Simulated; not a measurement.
**Two states of VClO**

```xyz
6
Lattice="3.7719 -0.0555 0.0118 -0.0485 3.3009 -0.0238 0.0248 -0.0571 8.0123" Properties=species:S:1:pos:R:3 pbc="T T T"
V     0.0784    1.5740    1.0014
V     1.8127    3.1578    7.1483
Cl    3.7034    0.0830    2.6335
Cl    1.7725    1.6214    5.5108
O     3.7536   -0.0816    7.5198
O     1.9630    1.5364    0.4386
```

Level: PBE, with U_eff = 5.6 eV on V d (all-electron-ortho-atomic projectors); 420 eV; 5×6×3 (shifted by 0.5, 0.5, 0.5 steps) mesh; fermi-dirac occupations (width 0.1 eV); the program, fixed geometry.

State A: V1 up, V2 up (collinear spin). State B: V1 up, V2 down (collinear spin).

Compare the two self-consistent states.

They are level within 1 meV an atom.

```
state  free energy (meV/atom)  largest moment in a small sphere (μB)  net moment (μB/cell)  gap on mesh (eV)  pressure (GPa)  largest force (eV/Å)
    A                     0.0                                   1.56                  4.00              1.88             9.5                  2.85
    B                     0.7                                   1.54                  0.00              1.97             9.5                  2.87
```

Origin: a strained cell with displaced atoms, so it need not be a known compound. Caveats: an odd or shifted mesh can miss the band edges, so this level's true gap may be smaller; atoms or cell far from equilibrium.

Timing: of two timed runs behind this (inputs of 6 atoms), the shorter needed 79 s of wall time and the longer 95 s, on one thread (processor not recorded). The program was a development build.
